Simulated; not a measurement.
Sr₃SnO in the antiperovskite structure, relaxed with r2SCAN. Space group Pm-3m (No. 221), cubic; a = 5.147 Å in the conventional setting, 27.27 Å³ an atom. Sn is surrounded by 12 Sr at 3.64 Å; O is surrounded by 6 Sr at 2.57 Å; Sr is surrounded by 2 O at 2.57 Å and 4 Sn at 3.64 Å.

```
CELL_PARAMETERS angstrom
5.14702 0.00000 0.00000
0.00000 5.14702 0.00000
0.00000 0.00000 5.14702
ATOMIC_POSITIONS crystal
Sn 0.00000 0.00000 0.00000
O 0.50000 0.50000 0.50000
Sr 0.50000 0.50000 0.00000
Sr 0.50000 0.00000 0.50000
Sr 0.00000 0.50000 0.50000
```

The questions ask for values computed with an electronic-structure code on this geometry. The cell comes from a prototype generator: it can be a known phase or a hypothetical one. No magnetic order is allowed.

Given (6×6×6 mesh): PBE gives no gap: the lowest nominally empty band dips 0.14 eV below the top of the last filled one (its bottom at Γ–X (0.20 of the way from Γ), the top at Γ), so the cell is a metal or semimetal at this level.

Question: What does LDA give for the gap (6×6×6 mesh)?

Answer: LDA gives no gap: the lowest nominally empty band dips 0.19 eV below the top of the last filled one (its bottom at Γ–X (0.20 of the way from Γ), the top at Γ), so the cell is a metal or semimetal at this level.

Question: What does PBE+SOC give for the gap (6×6×6 mesh)?

Answer: The PBE+SOC gap is direct at Γ–X (0.20 of the way from Γ): 0.04 eV. (With 0.02 eV of smearing so small a gap leaves both edges partly filled, and it could close between the points sampled.)

Question: How does the gap change from PBE to HSE06 (4×4×4)?

Answer: With HSE06 the gap is 0.20 eV and direct, at Γ.

Question: Roughly how does the cost of the PBE+SOC run (6×6×6) compare with r2SCAN's (6×6×6)?

Answer: About 2.5 times as much (40 core-seconds against 15 core-seconds, on 4 threads of AMD EPYC 7R43 64-Core Processor (Zen 3) (shared host)).

Only the levels marked +SOC include spin-orbit coupling.

Where an edge lies off the special points, it is a point of the mesh or the k point where a search put PBE's edge or least direct gap, reused for the other functionals, whose own edges may lie a little apart.

The meshes of the hybrids are coarse, so their gaps aren't converged to the digits shown.
